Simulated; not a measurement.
**BeH₂ (C2) at 2 levels of theory**

One geometry, relaxed with PBE; plane waves with PAW potentials, scalar-relativistic. No spin polarisation. Gaps are the least over mesh and band path; pressure is positive in compression.

```
CELL_PARAMETERS angstrom
3.21635 -5.01399 0.00053
3.21635 5.01399 0.00053
-1.78157 0.00000 3.71969
ATOMIC_POSITIONS crystal
Be 0.81760 0.43738 0.80114
Be 0.04652 0.95348 0.00000
Be 0.56262 0.18240 0.19886
Be 0.89588 0.10412 0.50000
H 0.96403 0.70554 0.04942
H 0.60578 0.39422 0.50000
H 0.71432 0.28568 0.00000
H 0.01835 0.37806 0.73526
H 0.29446 0.03597 0.95058
H 0.86006 0.91890 0.67718
H 0.08110 0.13994 0.32282
H 0.62194 0.98165 0.26474
```

```
level  cutoff (eV)  k mesh  gap (eV)  pressure (GPa)
  PBE          420   6×6×6      5.93             0.0
```

What comes out on the same cell with LDA?

| level | cutoff (eV) | k mesh | gap (eV) | pressure (GPa) |
| --- | --- | --- | --- | --- |
| LDA | 420 | 6×6×6 | 5.56 | -1.7 |

Another cell of BeH2 relaxed alike, in Cc, lies 16 meV/atom lower, so this cell isn't the stable form at this level.

The structure comes from a generated guess; another structure or a mixture of phases may lie lower.

Wall times, where recorded: PBE cell relaxation (2 runs, 12 to 18 atoms), 60 to 71 s each; LDA single point (12 atoms), 2.2 min; PBE single point (12 atoms), 2.4 min. They ran on one thread of Arm Neoverse V1 or Arm Neoverse V2. The times give a sense of scale, and aren't a controlled comparison. The hosts were shared with other jobs. The program was a development build.
